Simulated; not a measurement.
**Which starts lead to the lowest Sn₆Ge cell?**

Computed with DFT PBE, scalar-relativistic, plane waves, PAW. The screen uses 420 eV, coarse Γ-centred meshes (up to 0.6 Å⁻¹ on the start cell), Gaussian smearing of 0.2 eV, tolerances of 0.08 eV/Å and 0.8 GPa and 16 steps at most, with the symmetry of each start kept. No spin polarisation. Energies are free energies per atom, good to about 0.1 eV/atom between metallic cells, end volumes are rough, and groups of ends are read at 0.1 Å.

The candidates are structure types from databases with the species swapped, cells proposed by chemical analogy and random cells on Wyckoff sites, with guessed sizes.

```csv
#,made from,sites,V start (Å³/atom)
1,CeB6 cell (Pm-3m),Sn 6e; Ge 1b,24.8
2,TeF6 cell (R-3),Sn 18f; Ge 3a,25.8
3,random sites (P4/mmm),"Sn 2h, 2g, 1b, 1c; Ge 1a",27.3
4,SiB6 cell (Pm-3m),Sn 6f; Ge 1a,30.7
5,random sites (P4/mmm),"Sn 4i, 1d, 1b; Ge 1a",26.4
6,random sites (P6/mmm),Sn 6l; Ge 1a,30.0
7,RuF6 cell (Im-3m),Sn 12e; Ge 2a,35.8
8,random sites (P4/mmm),"Sn 4k, 1c, 1b; Ge 1d",31.4
9,proposed by analogy (R-3),"Sn 18f, 18f; Ge 6c",33.1
10,proposed by analogy (P6/m),Sn 6j; Ge 1a,25.5
11,Ti6O cell (P-31m),Sn 6k; Ge 1a,30.2
12,random sites (P-62m),Sn 6j; Ge 1a,32.9
13,random sites (Pm-3m),Sn 6f; Ge 1b,28.2
14,random sites (Fm-3m),Sn 24d; Ge 4a,25.9
15,random sites (P-62m),Sn 6k; Ge 1a,26.9
16,random sites (Pm-3m),Sn 6e; Ge 1a,28.0
17,random sites (Fm-3m),Sn 24e; Ge 4b,32.4
18,random sites (P6/mmm),"Sn 2d, 4h; Ge 1b",27.2
19,random sites (F-43m),Sn 24f; Ge 4d,27.7
```

Task: Rank the ends, and say which starts fall together.

Result: The lowest end has space group R-3 (No. 148) and 35.3 Å³/atom; only candidate 9 reaches it. The lowest start before relaxing, candidate 10, ends close behind. 3 other ends lie within 0.1 eV/atom of it, so the top isn't resolved yet.

```tsv
#	E start (eV/atom)	E end (eV/atom)	end group	V end (Å³/atom)	finished	same end as
9	0.05	0.00	R-3	35.3	yes	-
10	0.05	0.03	P6/m	26.9	yes	-
11	0.28	0.07	P-31m	28.5	yes	-
2	1.57	0.09	R-3	28.3	yes	-
3	2.22	0.13	P4/mmm	28.3	yes	-
5	0.29	0.15	P4/mmm	28.6	yes	-
18	1.21	0.17	P6/mmm	31.9	yes	-
17	1.11	0.20	Fm-3m	38.0	yes	-
6	3.68	0.20	P6/mmm	28.1	yes	-
12	3.63	0.21	P6/mmm	27.5	stopped early	6
19	2.46	0.21	Fm-3m	29.8	yes	-
14	0.29	0.21	Fm-3m	29.9	yes	19
15	8.33	0.33	P6/mmm	25.0	stopped early	-
7	1.30	0.74	Im-3m	41.8	yes	-
8	3.20	0.77	P4/mmm	52.6	yes	-
1	4.62	0.82	Pm-3m	57.4	yes	-
4	3.02	0.83	Pm-3m	54.3	yes	1
16	9.19	0.94	Pm-3m	85.6	yes	-
13	11.55	0.94	Pm-3m	85.3	yes	16
```

Energies count from the lowest end; groups are read at 0.1 Å. Cells stopped early, at the step cap or the time limit, are upper bounds. Ends are matched loosely, so a merged end can be a slightly distorted copy, and ends listed apart can be strained forms of one structure.

The runs shown took about 22 CPU minutes on Arm Neoverse V2, a shared host. Some types were kept out of the candidates beforehand, so the set may lack a known form.
